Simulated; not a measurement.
MgO in the rocksalt structure, relaxed with r2SCAN, was run under altered settings. All numbers are computed, without spin polarisation but where a row says otherwise.

```yaml
crystal:
  lattice:
    - [0.00000, 2.10217, 2.10217]
    - [2.10217, 0.00000, 2.10217]
    - [2.10217, 2.10217, 0.00000]
  atoms:
    - { symbol: Mg, position: [0.00000, 0.00000, 0.00000] }
    - { symbol: O, position: [0.50000, 0.50000, 0.50000] }
```

The base run's other keys:
```yaml
kpoints:
  mp_grid: { grid: [6, 6, 6] }
hamiltonian:
  xc: hse06
scf:
  occupations: { method: fixed }
  n_extra_bands: 4
```

It takes 12 iterations with 339 plane waves at 420 eV and 16 k points, and leaves a mean stress of -0.35 GPa. The gap over this mesh is 6.542 eV.

Outcomes, with energy and stress as changes against the base:
```tsv
setting	outcome	ΔF (meV/atom)	Δ mean stress (GPa)	gap on the mesh (eV)	iterations
PBE hybrid, exx coeff 1.0, omega 0.1 1/Å	converged	–	-16.4	13.720	18
PBE hybrid, exx coeff 0.2, omega 0.1 1/Å	converged	–	+1.1	6.464	11
PBE hybrid, exx coeff -0.2, unscreened	refused	–	–	–	–
PBE hybrid, exx coeff 0.15, omega 0.1 1/Å	converged	–	+2.3	6.040	9
scf.mixing.beta: -0.3	refused	–	–	–	–
basis.ecutwfc: 80	not converged	–	–	–	15
```
A dash marks a value that wasn't obtained or can't be compared. Stress is positive in compression.

- PBE hybrid, exx coeff 1.0, omega 0.1 1/Å. That is 100 % exact exchange, screened with ω = 0.1 1/Å, against HSE06's 25 % screened at 0.208 1/Å. The mean stress moves by -16.4 GPa and the gap on the mesh by +7.178 eV (to 13.720). Totals of different functionals aren't comparable. The program warns that on this mesh the truncation of the exchange isn't bounded, so part of the change can be an error of the mesh.
- PBE hybrid, exx coeff 0.2, omega 0.1 1/Å. That is 20 % exact exchange, screened with ω = 0.1 1/Å, against HSE06's 25 % screened at 0.208 1/Å. The mean stress moves by +1.1 GPa and the gap on the mesh by -0.078 eV (to 6.464). Totals of different functionals aren't comparable. The program warns that on this mesh the truncation of the exchange isn't bounded, so part of the change can be an error of the mesh.
- PBE hybrid, exx coeff -0.2, unscreened. The input is refused before any iteration. Error: invalid value for `hamiltonian.xc.exx.coeff`: must be finite and in (0, 1]; got -0.2
- PBE hybrid, exx coeff 0.15, omega 0.1 1/Å. That is 15 % exact exchange, screened with ω = 0.1 1/Å, against HSE06's 25 % screened at 0.208 1/Å. The mean stress moves by +2.3 GPa and the gap on the mesh by -0.503 eV (to 6.040). Totals of different functionals aren't comparable. The program warns that on this mesh the truncation of the exchange isn't bounded, so part of the change can be an error of the mesh.
- scf.mixing.beta: -0.3. The program doesn't start. Error: invalid value for `scf.mixing.beta`: must be finite and in (0, 1]; got -0.3
- basis.ecutwfc: 80. The loop closes, but the program refuses the state that it reached. Error: refused after 3 iterations: little_group_invariance = 1.91e0 (threshold 2.00e-3); the orbitals of its last iteration put 2.09e0 electrons in one spin orbital (not within the limit of 2 on a converged state, `one_centre_occupation`), on the Mg atom at site 0 (counted from 0), in its partial waves of l = 1 […]

The stress of a hybrid is loosely converged in these runs.

The meshes of the hybrids are coarse, so their gaps aren't converged to the digits shown.
